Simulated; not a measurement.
Space group P6_3/mmc (No. 194). a = 3.119 Å, b = 3.119 Å, c = 20.969 Å, α = 90.00°, β = 90.00°, γ = 120.00°
| atom | site | symmetry | x | y | z |
| --- | --- | --- | --- | --- | --- |
| Nb | 2a | -3m. | 0.0000 | 0.0000 | 0.5000 |
| Nb | 4f | 3m. | 0.3333 | 0.6667 | 0.3766 |
| W | 2d | -6m2 | 0.6667 | 0.3333 | 0.2500 |
| C | 4f | 3m. | 0.3333 | 0.6667 | 0.5633 |
| C | 4e | 3m. | 0.0000 | 0.0000 | 0.3107 |

Equation of state of this Nb₃WC₄ structure (not necessarily the ground state), with shape and atoms relaxed at each volume where symmetry leaves them free. It has no gap at any of these volumes. Theory: DFT PBE, scalar-relativistic, plane waves, PAW.

Cutoff 420 eV; k points 12×12×2 on the computed 16-atom cell (Γ-centred); Gaussian smearing, width 0.10 eV; no spin polarisation.

```tsv
V (Å³/atom)	E − E(largest V) (meV/atom)	P (GPa)
9.716	103.63	52.89
10.047	11.88	36.38
10.378	-48.31	22.30
10.709	-81.59	10.28
11.040	-91.90	0.03
11.372	-82.59	-8.73
11.703	-56.55	-16.20
12.144	0.00	-24.47
```

Question: Fit a third-order Birch–Murnaghan equation, E = E0 + (9V0B0/16)·[(x − 1)³B0' + (x − 1)²(6 − 4x)] with x = (V0/V)^(2/3), to E(V).

Answer: V0 = 11.04 Å³/atom, B0 = 315 GPa, B0' = 4.2.

Spin-orbit coupling is left out, which matters for the bands of heavy elements.

The cell was found from a proposed guess, not taken from experiment.

Cost: of two of the runs behind this (PBE cell relaxation; inputs of 16 atoms), the shorter took 39 s of wall time and the longer 2.2 min, on one thread of Arm Neoverse V2. Launch command: `dft run input.yaml --threads 1 --pin off --max-ram 2560MiB --backend cpu --events-out ev --progress --plain --runs-dir out`. The hosts were shared, so the times are rough. The program was a development build.
